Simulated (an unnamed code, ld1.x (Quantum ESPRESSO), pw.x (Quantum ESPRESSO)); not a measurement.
Equation-of-state test of one TM potential (Be)

```json
{
  "Element": "beryllium",
  "Generator": "ld1.x (Quantum ESPRESSO) 7.5",
  "Type": "norm-conserving Troullier–Martins (Kleinman–Bylander form)",
  "Functional": "PBE",
  "Relativity": "scalar-relativistic",
  "Frozen core": "[He]",
  "Valence charge": "2",
  "Reference configuration": "2s2 2p0",
  "Partial waves": "2p (bound, empty): rc 3.00 bohr; 3d channel at 0.3 Ry: rc 3.05 bohr; 2s (bound): rc 2.05 bohr",
  "Local potential": "the s channel",
  "Core correction": "a·sin(br)/r model core inside 1.35 bohr"
}
```

Crystal test: diamond Be in pw.x 7.5, no spin, 9³ k-points, Fermi–Dirac smearing 0.01 Ry, cutoffs 50/200 Ry. The reference is all-electron LAPW (unnamed code) with the same functional, mesh and smearing; V0 and B0 come from Birch–Murnaghan fits to the pressures at five volumes. Errors are pseudo minus all-electron; Δ is the rms difference of the E(V) curves that follow from these fits, minima aligned, over ±6 % about the mean V0. Mesh and smearing are coarse, so the numbers serve the comparison and aren't converged zero-temperature values; the lattice is a test structure that the element need not adopt.

| V (Å³/atom) | P all-electron (GPa) | P pseudo (GPa) |
| --- | --- | --- |
| 14.006 | 2.32 | 0.80 |
| 14.374 | 1.04 | -0.34 |
| 14.743 | -0.10 | -1.36 |
| 15.112 | -1.12 | -2.28 |
| 15.480 | -2.04 | -3.10 |

All-electron: a0 = 4.900 Å (V0 = 14.71 Å³/atom), B0 = 43.6 GPa.

Pseudopotential: mean pressure error (GPa): -1.28; a0 (Å): 4.850; a0 error (%): -1.03; B0 error (%): -0.6; Δ (meV/atom): 4.3. The largest radius (3.05 bohr) exceeds half the bond length (2.01 bohr), so the spheres overlap, which is one possible source of error among others. This is a poor potential for the solid.

At the middle volume, how do free energy and pressure move when the wave cutoff is lowered (ecutrho kept at four times it)?

| cutoff (Ry) | shift of F (meV/atom) | shift of P (GPa) |
| --- | --- | --- |
| 22 | +10.0 | -0.15 |
| 30 | +1.8 | -0.09 |
| 40 | +0.2 | +0.01 |

Input at the middle volume:

```
&control
  calculation='scf', prefix='x', pseudo_dir='./', outdir='./tmp', tstress=.true., disk_io='none'
/
&system
  ibrav=0, nat=2, ntyp=1, ecutwfc=50, ecutrho=200, nbnd=9,
  occupations='smearing', smearing='fd', degauss=0.01
/
&electrons
  conv_thr=1e-09, mixing_beta=0.4, electron_maxstep=70
/
ATOMIC_SPECIES
Be 1.0 Be.UPF
CELL_PARAMETERS angstrom
  0.00000000 2.45204605 2.45204605
  2.45204605 0.00000000 2.45204605
  2.45204605 2.45204605 0.00000000
ATOMIC_POSITIONS crystal
Be 0.0000 0.0000 0.0000
Be 0.2500 0.2500 0.2500
K_POINTS automatic
9 9 9 0 0 0
```

```bash
pw.x < Be.scf.in > Be.scf.out
```

Lines of the output:

```
Message from routine setup:
     using ibrav=0 with symmetry is DISCOURAGED, use correct ibrav instead
     lattice parameter (alat)  =       6.5530  a.u.
     unit-cell volume          =     198.9814 (a.u.)^3
     number of electrons       =         4.00
     number of Kohn-Sham states=            9
     kinetic-energy cutoff     =      50.0000  Ry
     charge density cutoff     =     200.0000  Ry
     scf convergence threshold =      1.0E-09
     Exchange-correlation= PBE
     number of k points=    35  Fermi-Dirac smearing, width (Ry)=  0.0100
     iteration #  1     ecut=    50.00 Ry     beta= 0.40
     total energy              =      -4.40575707 Ry
     estimated scf accuracy    <       0.00312627 Ry
     iteration #  2     ecut=    50.00 Ry     beta= 0.40
     total energy              =      -4.40576242 Ry
     estimated scf accuracy    <       0.00100521 Ry
     iteration #  3     ecut=    50.00 Ry     beta= 0.40
     total energy              =      -4.40578671 Ry
     estimated scf accuracy    <       0.00000298 Ry
     iteration #  4     ecut=    50.00 Ry     beta= 0.40
     total energy              =      -4.40578702 Ry
     estimated scf accuracy    <          7.3E-09 Ry
     iteration #  5     ecut=    50.00 Ry     beta= 0.40
     the Fermi energy is     2.2918 ev
!    total energy              =      -4.40578702 Ry
     estimated scf accuracy    <          6.3E-10 Ry
     smearing contrib. (-TS)   =      -0.00420675 Ry
     The total energy is F=E-TS. E is the sum of the following terms:
     one-electron contribution =       2.27876503 Ry
     hartree contribution      =       0.11866213 Ry
     xc contribution           =      -2.14889773 Ry
     ewald contribution        =      -4.65010971 Ry
     convergence has been achieved in   5 iterations
          total   stress  (Ry/bohr**3)                   (kbar)     P=      -13.64
     Message from routine punch:
     Nothing written, as per user request (disk_io='none')
```

The 8 pw.x runs together took about 16 s on one core of a shared server CPU.
